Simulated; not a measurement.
Trial structure of Si, not yet relaxed:

```
CELL_PARAMETERS angstrom
3.12430 -2.21022 0.00000
3.12430 2.21022 0.00000
-1.62311 0.00000 4.75247
ATOMIC_POSITIONS crystal
Si 0.50000 0.50000 0.00000
Si 0.15750 0.15750 0.65500
Si 0.84250 0.84250 0.34500
Si 0.66370 0.66370 0.67500
Si 0.33630 0.33630 0.32500
```

These are results of an electronic-structure code, DFT PBE, scalar-relativistic, plane waves, PAW, not measurements. Plane waves to 420 eV, a k mesh through Γ of 6×6×4 on the computed 5-atom cell and Gaussian smearing (0.10 eV); no spin polarisation.

Energies count from the standard state of Si at the same level.

Question: Estimate its pressure, forces and energy as it stands.

Answer: The pressure is 50.5 GPa (the mean over three directions, positive in compression), the largest force is 3.28 eV/Å, and the energy is +1.15 eV/atom against the standard state. The shortest distance is 2.08 Å.

Question: Is it a good guess?

Answer: A rough one: relaxing gains about 0.60 eV/atom (the start's value is from the coarse mesh, so the gain is rough) in 23 ionic steps and ends at +0.55 eV/atom on the finer mesh. The symmetry stays C2/m (No. 12). The volume per atom grows by 39.4 %, from 13.1 to 18.3 Å³. The shortest distance goes from 2.08 Å (Si–Si) to 2.41 Å (Si–Si). Conventional cell: a = 7.145 Å, b = 4.903 Å, c = 5.683 Å, β = 113.2°. Si on a site of symmetry 2/m is surrounded by 4 Si at 2.41–2.46 Å; Si on a site of symmetry m is surrounded by 5 Si at 2.41–2.49 Å; Si on a second site of symmetry m is surrounded by 5 Si at 2.45–2.50 Å.

The last run used a 10×10×8 mesh (in the run's order of axes) for its 5-atom cell and Gaussian smearing of 0.10 eV. The relaxation can't lower the symmetry of the start, and the grade says only how near the guess is to its own end. Symmetry constrained the relaxation, so the result can be a saddle point. Another cell of Si relaxed alike, in P6_3/mmc, lies 0.55 eV/atom lower, so this cell isn't the stable form at this level.

Wall-clock times, where recorded: PBE single point (5 atoms), 1.8 s; PBE cell relaxation (3 runs, 5 to 16 atoms), 19 s to 2.8 min each. They ran on one thread of Arm Neoverse V2 or Intel Xeon Platinum 8488C (Sapphire Rapids). Launch command: `dft run input.yaml --threads 1 --pin off --max-ram 2560MiB --backend cpu --events-out ev --progress --plain --runs-dir out`. Each time covers all that its run computed. The hosts were shared with other jobs. The program was a development build.
